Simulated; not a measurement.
## Cu started on a Ti site next to Ti started in the widest void in rutile TiO2, 73 atoms, charge +1

All numbers come from an electronic-structure code (PAW, plane waves, no spin–orbit coupling) at the single k point (¼, ¼, ¼) without its symmetry partners. The atoms were relaxed with PBEsol in a fixed cell; other functionals are single points on those atoms unless said otherwise. The valence top and gap of the host come from its small cell on a dense mesh, with the band extrema sought between the mesh points, lined up by the mean potential, PBEsol gap 1.87 eV, r²SCAN gap 2.24 eV. The charge correction uses an assumed dielectric constant of 100.

Cell: a = 9.183 Å, b = 9.183 Å, c = 8.817 Å, α = 90.00°, β = 90.00°, γ = 90.00°.

Nearest atoms after relaxation, from the placed atom (for vacancies from the middle of the vacant sites): O at 1.87 Å, O at 1.87 Å, O at 1.91 Å, O at 2.43 Å, O at 2.64 Å, O at 2.65 Å, Ti at 2.71 Å, O at 2.71 Å.

Chemical potentials μ are those of reference phases of the elements at zero temperature by the same functional (the usual solids, diamond for C, grey Sn, and the molecules H2, N2, O2, F2, Cl2, Br2 and S8).

```
functional  E(defect) − E(host) − Σ nμ + q·E_VBM (eV)  monopole (eV)  alignment (eV)  formation energy at E_F = VBM (eV)  moment (μB)            wall time, shared host
    PBEsol                                       0.37           0.02            0.23                                0.62  0 (no spin)  25 s on NVIDIA H100 (relaxation)
```

Problem. Estimate the formation energy and moment that r²SCAN gives on these atoms.

Solution. 0.66 eV at E_F = VBM (0.41 eV before the monopole term 0.02 eV and the alignment 0.23 eV), moment 0 (no spin).

r²SCAN one-electron levels near the gap (the ten most localised at most), from the host's valence top, not corrected for the charge's images:

```csv
level (eV),spin,filling,atoms sharing it,element of the atom with most weight
-0.16,both,2.00,41.9,spread
0.50,both,2.00,1.6,Cu
0.58,both,2.00,1.7,Cu
0.68,both,2.00,1.7,Cu
1.04,both,2.00,1.9,Cu
1.62,both,2.00,2.3,Cu
```

All elements are taken at their own reference at once; growth conditions shift these energies, within the limits that competing phases set.

The runs had no spin; a d shell or close levels can favour a state with a moment.

One k point and a cell of this size can leave errors of several tenths of an eV in such numbers.
